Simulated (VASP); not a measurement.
# A VASP 6.6.1 single-point calculation on MgTe

INCAR

```
LCHARG = .FALSE.
NELM = 120
PREC = Accurate
LASPH = .TRUE.
EDIFF = 1E-7
ENCUT = 520
IBRION = -1
LWAVE = .FALSE.
LREAL = .FALSE.
ISIF = 2
SIGMA = 0.02
NBANDS = 6
NSW = 0
ISMEAR = -1
METAGGA = MBJ
```

KPOINTS

```
KPOINTS created by Atomic Simulation Environment
0
Monkhorst-Pack
8 8 8
0 0 0
```

POSCAR

```
Mg Te
 1.0000000000000000
    -0.0000000000000000    2.9754042771491207    2.9754042771491207
     2.9754042771491207   -0.0000000000000000    2.9754042771491207
     2.9754042771491207    2.9754042771491207    0.0000000000000000
 Mg  Te
   1   1
Cartesian
 -0.0000000000000000 -0.0000000000000000  0.0000000000000000
  2.9754042771491203  2.9754042771491203  2.9754042771491203
```

The recommended PBE PAW datasets give the neutral cell 8 valence electrons.

Command

```
mpirun -np 1 vasp_std
```

OSZICAR

```
N       E                     dE             d eps       ncg     rms          rms(c)
DAV:   1     0.375282479344E+03    0.37528E+03   -0.31436E+03   720   0.102E+03
DAV:   2     0.344482328031E+03   -0.30800E+02   -0.29745E+02   942   0.119E+02
DAV:   3     0.343213940667E+03   -0.12684E+01   -0.11504E+01   768   0.300E+01
DAV:   4     0.343197394669E+03   -0.16546E-01   -0.16546E-01  1188   0.366E+00
DAV:   5     0.343197356998E+03   -0.37671E-04   -0.37671E-04   894   0.146E-01    0.499E+00
DAV:   6     0.343691910890E+03    0.49455E+00   -0.27837E+00   768   0.123E+01    0.231E+00
DAV:   7     0.344340770612E+03    0.64886E+00   -0.54987E-01   768   0.476E+00    0.129E+00
DAV:   8     0.344756000923E+03    0.41523E+00   -0.22797E-01   894   0.408E+00    0.117E+00
DAV:   9     0.344885879964E+03    0.12988E+00   -0.37204E-02   750   0.168E+00    0.113E+00
DAV:  10     0.345063324281E+03    0.17744E+00   -0.24131E-02   990   0.130E+00    0.374E-01
...
DAV:  29     0.344946021421E+03    0.30531E-06   -0.20352E-10   360   0.130E-04    0.149E-04
DAV:  30     0.344946021153E+03   -0.26804E-06   -0.16767E-11   360   0.491E-05    0.150E-04
DAV:  31     0.344946024085E+03    0.29322E-05   -0.60401E-12   360   0.386E-05    0.223E-04
DAV:  32     0.344946025826E+03    0.17410E-05   -0.13169E-12   360   0.264E-05    0.243E-04
DAV:  33     0.344946005113E+03   -0.20713E-04   -0.35802E-10   360   0.185E-04    0.926E-05
DAV:  34     0.344946007280E+03    0.21668E-05   -0.25067E-10   360   0.142E-04    0.525E-05
DAV:  35     0.344946011052E+03    0.37722E-05   -0.76890E-11   360   0.960E-05    0.195E-05
DAV:  36     0.344946013308E+03    0.22560E-05   -0.11687E-11   360   0.425E-05    0.558E-06
DAV:  37     0.344946013339E+03    0.30770E-07   -0.10775E-12   360   0.152E-05
   1 F= 0.34494601E+03 E0= 0.34494601E+03  d E =-.254400E-10
```

It converged. Results: gap between bands v and c on the k mesh 1.33 eV; least direct gap on the k mesh 2.99 eV. Band v is the last that the valence electrons fill when counted band by band, and c is the next.

The shifted mesh misses Γ, so a band edge there is missed. The MBJ potential has no energy functional, so only its levels carry meaning.

On sound settings PBE gives a gap of 0.43 eV on its mesh and a pressure of 0.5 GPa for the intended cell.

The run took about 59 s on one core of a shared host (Intel Xeon Platinum 8488C) and held 0.2 GiB at most.
